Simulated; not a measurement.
## LiPt3 on several prototypes: a ranking of structure types by relaxed energy, step by step

With the program's Python interface.

Run as a notebook:

```python
import warnings

import dft as az
import numpy as np
import spglib
```

```python
def reo3(A, B, a):
    return (
        az.Lattice.cubic(a)
        .space_group(221)
        .atom(A, (0, 0, 0))
        .atom(B, (0.5, 0, 0))
    )
```

```python
def cu3au(first, second, a):
    return (
        az.Lattice.cubic(a)
        .space_group(221)
        .atom(first, (0, 0, 0))
        .atom(second, (0, 0.5, 0.5))
    )
```

```python
def fe3al(first, second, a):
    return (
        az.Lattice.fcc(a)
        .space_group(225)
        .atom(first, (0, 0, 0))
        .atom(second, (0.5, 0.5, 0.5))
        .atom(second, (0.25, 0.25, 0.25))
        .primitive()
    )
```

```python
def solve(name, crystal):
    calc = (
        crystal.calculation()
        .functional(az.Functional.R2SCAN)
        .basis(600)
        .kpoints(spacing=0.16)
        .occupations('cold', width=0.05)
        .stress()
        .band_table()
    )
    calc = calc.relax(force_tolerance=0.03, cell=True)
    return calc.run()
```

```python
def relaxed_twice(name, crystal):
    # the second pass draws mesh and plane waves anew for the relaxed cell
    first = solve(name, crystal)
    again = az.Crystal(lattice=az.Lattice.of(first.lattice.cell_ang))
    for site in first.report['lattice']['sites']:
        again = again.atom(site['symbol'], site['position_frac'])
    return solve(name, again)
```

```python
def volume_per_atom(outcome):
    return abs(np.linalg.det(outcome.lattice.cell_ang)) / len(outcome.lattice.sites)
```

```python
def space_group(outcome):
    sites = outcome.report['lattice']['sites']
    kinds = sorted({site['symbol'] for site in sites})
    cell = (outcome.lattice.cell_ang, [site['position_frac'] for site in sites], [kinds.index(site['symbol']) for site in sites])
    return spglib.get_spacegroup(cell, symprec=0.01)
```

```python
def pressure_gpa(outcome):
    return float(np.trace(outcome.report['stress_gpa']) / 3)

# a is a first guess in angstrom
warnings.simplefilter('ignore', az.DeckWarning)
```

```python
phases = {}
phases['ReO3'] = reo3('Li', 'Pt', 4.21)
phases['Cu3Au'] = cu3au('Li', 'Pt', 3.85)
phases['Fe3Al'] = fe3al('Li', 'Pt', 6.12)
```

```python
done = {}
for name, crystal in phases.items():
    done[name] = relaxed_twice(name, crystal)
    print(f'{name}: {done[name].report["energy_sigma0_ev"]:.4f} eV, {len(done[name].lattice.sites)} atoms')
```

    ReO3: -37811.2901 eV, 4 atoms
    Cu3Au: -37817.3241 eV, 4 atoms
    Fe3Al: -37816.1821 eV, 4 atoms

```python
energy = {name: o.report['energy_sigma0_ev'] / len(o.lattice.sites) for name, o in done.items()}
lowest = min(energy.values())
rows = [(name, len(o.lattice.sites), 1000 * (energy[name] - lowest), volume_per_atom(o), space_group(o), pressure_gpa(o)) for name, o in done.items()]
rows.sort(key=lambda row: row[2])
print('     phase       atoms  dE (meV/atom)  V (A^3/atom)  space group     P (GPa)')
for row in rows:
    print(f'{str(row[0]):>10}  {row[1]:10d}  {row[2]:13.1f}  {row[3]:12.3f}  {str(row[4]):>11}  {row[5]:10.2f}')
```

         phase       atoms  dE (meV/atom)  V (A^3/atom)  space group     P (GPa)
         Cu3Au           4            0.0        14.259  Pm-3m (221)        0.00
         Fe3Al           4          285.5        14.640  Fm-3m (225)       -0.00
          ReO3           4         1508.5        17.912  Pm-3m (221)        0.00

Caveats:
- Absolute energies stand on the zero of these potentials, so only differences at equal settings mean something.
- Pressure is positive in compression.
- Spin-orbit coupling, which matters for elements this heavy, is left out.
- The cells are built on prototypes, so most aren't the phase found in nature. Rows bear the name of their start, and a relaxation keeps or raises the symmetry. Differences under 10 to 15 meV an atom lie within the error of mesh and functional.
- Wall time of the script: 7 min on 1 thread of Arm Neoverse V2, with other jobs on the host, peak memory 0.77 GiB.
